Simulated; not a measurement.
## Zr2Ti3C5 and its competing phases

Level of theory: DFT PBE, scalar-relativistic, plane waves, PAW. All cells share a 420 eV cutoff and Γ-centred k meshes spaced at most about 0.3 Å⁻¹ (about 0.25 or finer for metals, 2π included). No spin polarisation.

Energies over the elements count from the elements' standard structures at the same level, with no fitted energy shifts.

Temperature and zero-point effects are left out. The reference form of C is held partly by dispersion forces, which this level lacks.

The competitors are the elements and 10 reference phases of this chemical system (from databases or known types, among them Ti2C, Ti3C2, Ti8C5, TiC, Zr10C9, ZrC, ZrTi, ZrTi2), relaxed at the same level; other known phases may be missing.

The candidate was reached from: Zr and Ti ordered on rock salt sites.

```cif
data_structure
_symmetry_space_group_name_H-M 'Immm'
_symmetry_Int_Tables_number 71
_cell_length_a 3.1745
_cell_length_b 4.5165
_cell_length_c 15.8701
_cell_angle_alpha 90.000
_cell_angle_beta 90.000
_cell_angle_gamma 90.000
_cell_volume 227.53
loop_
_atom_site_label
_atom_site_type_symbol
_atom_site_symmetry_multiplicity
_atom_site_Wyckoff_symbol
_atom_site_fract_x
_atom_site_fract_y
_atom_site_fract_z
_atom_site_occupancy
Zr1 Zr 4 i 0.50000 0.50000 0.69719 1
Ti1 Ti 4 i 0.50000 0.50000 0.90422 1
Ti2 Ti 2 a 0.00000 0.00000 0.00000 1
C1 C 4 j 0.50000 0.00000 0.90628 1
C2 C 2 d 0.00000 0.50000 0.00000 1
C3 C 4 j 0.50000 0.00000 0.69422 1
```

The lowest competing mixture at this composition:

| phase | space group | source | share of atoms | ΔE_f (eV/atom) |
| --- | --- | --- | --- | --- |
| TiC | Fm-3m (No. 225) | textbook type | 0.6000 | -0.831 |
| ZrC | Fm-3m (No. 225) | textbook type | 0.4000 | -0.858 |

Question: What are the hull's energy here, the candidate's formation energy and its margin?

Answer: The hull lies at -0.842 eV/atom, the weighted sum of the last column. The candidate has -0.774 eV/atom, which is 68 meV/atom above it. The candidate matches no cell in the subsets of the Crystallography Open Database and the Materials Project at hand. It is metastable at best. Whether it is a true minimum wasn't tested by phonons.
